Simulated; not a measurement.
input.yaml

```yaml
crystal:
  lattice:
    - [4.4983114074, 0.0, 0.0]
    - [0.0, 4.4983114074, 0.0]
    - [0.0, 0.0, 4.4983114074]
  atoms:
    - { symbol: Rb, position: [0.0, 0.0, 0.0] }
hamiltonian:
  xc: pbe
  pseudopotentials:
    kind: paw
    paw:
      Rb: "pseudopotentials/Rb.paw"
basis:
  ecutwfc: 420
  fft_grid_basis: typed
kpoints:
  mp_grid: { grid: [11, 11, 11], shift: [0, 0, 0] }
magnetization:
  spin_polarized: false
scf:
  occupations: { method: fermi_dirac, width: 0.1 }
output:
  stress: true
```

Terminal output

```
Engine: dft, x86_64-unknown-linux-gnu
Pseudopotentials: kind: paw
Pseudopotential: Rb, paw, valence charge 9, recommended cutoff 420 eV (normal) 
Functional definition: PBE
  parameter kappa = 0.804
  parameter beta = 0.06672455060314922
  exchange = pbe_x(kappa = kappa, mu = beta*pi^2/3)
  correlation = pbe_c(beta = beta)
Crystal: 1 atoms, lattice volume = 91.022 Å³
Basis set: ecut = 420 eV, 1791 PW (Γ)
Bands: 9, of which v1, the nominal top of the filled ones, is band 5 counted from 1 (4 counted from 0)
Symmetry: 48 space group operations
Space group: Pm-3m (ITA 221), of the structure as read, at distance tolerance 4.5e-5 Å
k-points: 56 of 1331
Non-local potential: Rb, projectors of the file, l = 0: 3, l = 1: 2, l = 2: 2
PAW form: soft (Blöchl's): semilocal exchange-correlation on the pseudo side does not see the compensation charge
PAW one-centre angular grid: Rb, 110 points (default); XC on 64 Gauss nodes
Initial density: superposition of atomic densities (neutral atoms: chi_scale 0, normalization atom), corrected by the library's trained network
Initial wavefunctions: pseudopotential atomic-orbital guess
Functional: x = pbe(κ = 0.804, μ = 0.2195149727645171), c = pbe(β = 0.06672455060314922)
SCF iter   1: F=—  HF=-3267.263528 eV  |F-HF|=—  |Δ(HF+E_count)|=         —  Δρ=4.81e-4  dr2=3.38e-4  ethr=1.77e-3  ⟨swp⟩=7.8  Hψ=4181  notcnv=0
SCF iter   2: F=—  HF=-3267.263944 eV  |F-HF|=—  |Δ(HF+E_count)|=   4.16e-4  Δρ=2.95e-4  dr2=1.50e-4  ethr=3.76e-6  ⟨swp⟩=2.7  Hψ=1311  notcnv=0
SCF iter   3: F=—  HF=-3267.264025 eV  |F-HF|=—  |Δ(HF+E_count)|=   8.10e-5  Δρ=6.79e-5  dr2=2.87e-6  ethr=1.67e-6  ⟨swp⟩=2.3  Hψ=748  notcnv=0
SCF iter   4: F=—  HF=-3267.264025 eV  |F-HF|=—  |Δ(HF+E_count)|=   5.17e-8  Δρ=7.78e-6  dr2=1.15e-7  ethr=3.19e-8  ⟨swp⟩=2.4  Hψ=769  notcnv=0
iter 5 did not close the SCF: its close was put off for the readings that it lacked (scf_convergence_deferred on its scf_iter line)
SCF iter   5: F=-3267.264025 eV  HF=-3267.264025 eV  |F-HF|=3.22e-10  |Δ(HF+E_count)|=   1.25e-7  Δρ=5.22e-7  dr2=2.95e-10  ethr=1.28e-9  ⟨swp⟩=2.8  Hψ=737  notcnv=0
SCF iter   6: F=-3267.264025 eV  HF=-3267.264025 eV  |F-HF|=9.55e-12  |Δ(HF+E_count)|=  3.95e-10  Δρ=1.31e-7  dr2=1.43e-11  ethr=3.28e-12  ⟨swp⟩=1.5  Hψ=1548  notcnv=0
SCF 1 converged in 6 iterations: F = -3267.264025 eV  dr2 = 1.43e-11
SCF converged after 6 iterations
Free energy (F): -3267.264025 eV
Harris-Foulkes:  -3267.264025 eV  (|F-HF|=9.55e-12)
Internal energy: -3267.235388 eV  (E = F + TS)
E sigma→0 (E₀):  -3267.249706 eV
Entropy (-TS):   -0.028637 eV (-28.637 meV/atom)
Fermi energy:    1.967337 eV
--- Per-component energies (eV) ---
  E_band       = -119.954441
  E_kinetic    = 190.765810
  E_local      = -720.837852  (includes V_loc(G=0)·N_el)
  E_nonlocal   = 173.677850
  E_hartree    = 204.295517
  E_xc         = -129.260072
  E_vxc        = -135.166910  (∫ρ·V_xc dr)
  E_paw        = -2618.033909  (= ΣΔE_a)
  E_vpaw       = -36.984280  (= ΣTr[D̂ρ^β])
  E_aug_tail   = -0.000001  (compensation charges beyond the density's cutoff)
  E_ewald      = -367.842731
  E_smearing   = -0.028637  (= −TS)
  E_closure    = 0.000000  (closes the sum)
  Σ components = -3267.264025   (vs F -3267.264025, Δ=0.00e0)
--- Stress (GPa, compression-positive) ---
        0.215541      -0.000000      -0.000000
       -0.000000       0.215541       0.000000
        0.000000       0.000000       0.215541
  P = ⅓ Tr σ = 0.2155 GPa (2.155 kbar)
```

Time and hardware: the PBE equation of state behind this took 3.7 s (wall time) on one thread (processor not recorded). The program was a development build.
